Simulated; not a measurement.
These are results of DFT PBE, scalar-relativistic, plane waves, PAW, and for the lanthanide a 4f-in-core norm-conserving potential, not measurements. Settings: cutoff 690 eV, Γ-centred meshes spaced at most about 0.3 Å⁻¹, and about 0.25 Å⁻¹ or finer for metals (2π included), Gaussian smearing. No spin polarisation.

Temperature and zero-point effects are left out.

**Question.** Order these relaxed structures of Ho₃Hf by energy, lowest first, with the energy over the lowest of them.
A.

```
CELL_PARAMETERS angstrom
6.13023 0.00000 0.00000
0.00000 6.13023 0.00000
0.00000 0.00000 6.13023
ATOMIC_POSITIONS crystal
Ho 0.25000 0.00000 0.50000
Ho 0.50000 0.75000 0.00000
Ho 0.75000 0.00000 0.50000
Ho 0.50000 0.25000 0.00000
Ho 0.00000 0.50000 0.75000
Ho 0.00000 0.50000 0.25000
Hf 0.00000 0.00000 0.00000
Hf 0.50000 0.50000 0.50000
```

B.

```
CELL_PARAMETERS angstrom
0.00000 3.82567 3.82567
3.82567 0.00000 3.82567
3.82567 3.82567 0.00000
ATOMIC_POSITIONS crystal
Ho 0.25000 0.25000 0.25000
Ho 0.75000 0.75000 0.75000
Ho 0.50000 0.50000 0.50000
Hf 0.00000 0.00000 0.00000
```

C.

```
CELL_PARAMETERS angstrom
5.63452 0.00000 0.00000
0.00000 5.63452 0.00000
0.00000 0.00000 5.63452
ATOMIC_POSITIONS crystal
Ho 0.00000 0.50000 0.50000
Ho 0.50000 0.00000 0.50000
Ho 0.50000 0.50000 0.00000
Hf 0.50000 0.50000 0.50000
```

**Answer.** B (0 meV/atom), A (118 meV/atom), C (840 meV/atom). Forms: B BiF3 (D0_3) type, Fm-3m; A A15 type, Pm-3n; C ReO3 type, Pm-3m. Counting all near atoms (those within 1.25 times the shortest distance at each site; a plus sign parts nearer from farther groups): B has Ho 8+6, Hf 8+6; A has Ho 2+12, Hf 12; C has Ho 2, Hf 6. All come from invented guesses. The lowest form computed isn't among them: it has the Cu3Au (L1_2) type, space group Pm-3m (No. 221), 27.7 Å³/atom and lies 151 meV/atom below the best shown. Even the lowest of the cells shown lies +0.26 eV/atom against the elements.

Spin–orbit coupling, which can matter for Hf, is left out. Cells relaxed within their symmetry can be saddle points. Some types were kept out of the candidates beforehand, so the set may lack a known form.

The lanthanide is trivalent by construction, without f bands, f moments or other valences. The reference runs of the other elements, and any phases without the lanthanide, used 420 eV, which shifts energies against them by under 10 meV/atom. The lanthanide's reference is the lowest of its hcp, dhcp and fcc cells.
